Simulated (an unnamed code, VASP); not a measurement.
# CsI in VASP and in the unnamed code

```
Cs I
1.0
     0.00000    3.89321    3.89321
     3.89321    0.00000    3.89321
     3.89321    3.89321    0.00000
Cs I
1 1
Cartesian
  0.0000 0.0000 0.0000
  3.8932 3.8932 3.8932
```

The cell was built by a generator and needn't be a form met in nature.

Alike in both runs: task single point; functional PBE; k mesh 4 × 4 × 4; no spin polarisation.

|  | VASP | unnamed code |
| --- | --- | --- |
| version | VASP 6.6.1 | unnamed code |
| potentials or method | VASP PAW PBE potentials, release 64 (Cs_sv, I) | plane waves, PAW |
| plane-wave cutoff (eV) | 520 | 420 |
| occupations | gaussian, width 0.01 eV | fixed |
| valence electrons in the cell | 16 | 26 |

```tsv
	VASP	unnamed code	unnamed code less VASP
gap on the k mesh at the Fermi level (eV)	3.91	3.92	+0.011
pressure (GPa)	0.3	0.2	-0.02
```

The two sets of potentials don't hold the same shells in valence.

Caveats: spin-orbit coupling is left out, which moves the levels of the heavy elements. PBE gaps usually lie below the measured ones, often by a third to a half.

Cost of the runs:

- unnamed code: 5.9 s of wall time on 4 threads (processor not recorded), started by `dft run input.yaml --threads 4 --pin off --max-ram 3686MiB --backend cpu --events-out ev --progress --plain --runs-dir out`.

Each run was timed once on a shared host, so it is rough. A run may also have computed things that aren't shown. The unnamed code was a development build. These times show the scale of the cost.
